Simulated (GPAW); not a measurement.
HgS, 2 atoms in the cell. The structure is hexagonal, space group P-6m2 (No. 187). The conventional cell has a = 3.646 Å, b = 3.646 Å, c = 5.865 Å, α = 90.00°, β = 90.00°, γ = 120.00°. Hg (site symmetry -6m2) has 6 S at 3.61 Å and 6 Hg at 3.65 Å as nearest neighbours. Around S (site symmetry -6m2) lie 6 Hg at 3.61 Å and 6 S at 3.65 Å. The cell was built by a generator and needn't be a form met in nature.

| Item | Value |
| --- | --- |
| Program | GPAW 26.7.0 |
| Task | band structure |
| Functional | PBEsol |
| Potentials or basis | PAW data sets generated in the run's folder for this functional |
| Cutoff | 600 eV |
| Basis | pw |
| k mesh | 6 × 6 × 4 |
| Occupations | fermi-dirac, width 0.05 eV |
| Spin | spin-orbit coupling, no magnetisation |
| Maxiter | 150 |
| Band path | GMKGALHA,LM,KH |
| Band points | 60 |
| spin axis theta (degrees) | 90 |
| spin axis phi (degrees) | 45 |
| Soc after scf | second variation |

Potentials or basis: PAW data sets generated in the run's folder for this functional, pw.

Launch:

```bash
$ gpaw-setup -f PBEsol Hg S
$ OMP_NUM_THREADS=1 python run.py
```

Hardware: 1 thread of Arm Neoverse V1, on a shared host.

Question: How long does it take, and how much memory?

Answer: It took 65 s on 1 thread of Arm Neoverse V1, with other jobs on the host, peak memory 0.3 GiB. Counts: scf iterations 16, plane waves 2297, bands 18, k points 21.
